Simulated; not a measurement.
All numbers below come from DFT PBE, scalar-relativistic, plane waves, PAW. Several structures of Ge4S3 from a search were relaxed, and the powder pattern of one of them was computed from 10° to 70° in 2θ (λ = 1.5406 Å).

Cu Kα1 powder pattern (kinematic, no thermal factors).
2θ (°) (relative intensity): 16.54 (5), 23.47 (4), 28.84 (49), 33.43 (100), 37.51 (2), 41.25 (1), 48.00 (70), 56.97 (23), 59.75 (24)

Question: Which structure gives it?
A.

```cif
data_structure
_symmetry_space_group_name_H-M 'Amm2'
_symmetry_Int_Tables_number 38
_cell_length_a 9.1413
_cell_length_b 5.9779
_cell_length_c 10.1375
_cell_angle_alpha 90.000
_cell_angle_beta 90.000
_cell_angle_gamma 90.000
_cell_volume 553.98
loop_
_atom_site_label
_atom_site_type_symbol
_atom_site_symmetry_multiplicity
_atom_site_Wyckoff_symbol
_atom_site_fract_x
_atom_site_fract_y
_atom_site_fract_z
_atom_site_occupancy
Ge1 Ge 8 f 0.14595 0.77407 0.96608 1
S1 S 4 c 0.24989 0.50000 0.09691 1
S2 S 2 a 0.00000 0.50000 0.63180 1
```

B.

```cif
data_structure
_symmetry_space_group_name_H-M 'R-3m:H'
_symmetry_Int_Tables_number 166
_cell_length_a 3.6963
_cell_length_b 3.6963
_cell_length_c 35.3947
_cell_angle_alpha 90.000
_cell_angle_beta 90.000
_cell_angle_gamma 120.000
_cell_volume 418.80
loop_
_atom_site_label
_atom_site_type_symbol
_atom_site_symmetry_multiplicity
_atom_site_Wyckoff_symbol
_atom_site_fract_x
_atom_site_fract_y
_atom_site_fract_z
_atom_site_occupancy
Ge1 Ge 6 c 0.33333 0.66667 0.78729 1
Ge2 Ge 6 c 0.66667 0.33333 0.69479 1
S1 S 6 c 0.33333 0.66667 0.92556 1
S2 S 3 b 0.66667 0.33333 0.83333 1
```

C.

```cif
data_structure
_symmetry_space_group_name_H-M 'Pm-3m'
_symmetry_Int_Tables_number 221
_cell_length_a 5.3567
_cell_length_b 5.3567
_cell_length_c 5.3567
_cell_angle_alpha 90.000
_cell_angle_beta 90.000
_cell_angle_gamma 90.000
_cell_volume 153.71
loop_
_atom_site_label
_atom_site_type_symbol
_atom_site_symmetry_multiplicity
_atom_site_Wyckoff_symbol
_atom_site_fract_x
_atom_site_fract_y
_atom_site_fract_z
_atom_site_occupancy
Ge1 Ge 1 a 0.00000 0.00000 0.00000 1
Ge2 Ge 3 c 0.50000 0.00000 0.50000 1
S1 S 3 d 0.50000 0.00000 0.00000 1
```

Answer: C. Its strongest line, at 2θ = 33.43°, has d = λ/(2 sin θ) = 2.678 Å and is the (2 0 0) reflection of the conventional Pm-3m cell with a = 5.357 Å. The others have their strongest lines at 17.5° (Amm2); 34.6° (R-3m). In energy it lies 60 meV/atom above the lowest of those shown.

These are computed cells and needn't be stable.

Time and hardware: 3 of the runs behind this (PBE cell relaxation; inputs of 7 atoms) took 32 s to 7.5 min of wall time each, on one thread of Intel Xeon Platinum 8259CL (Skylake/Cascade Lake). Launch command: `dft run input.yaml --threads 1 --pin off --max-ram 2560MiB --backend cpu --events-out ev --progress --plain --runs-dir out`. The hosts were shared with other jobs. The program was a development build.
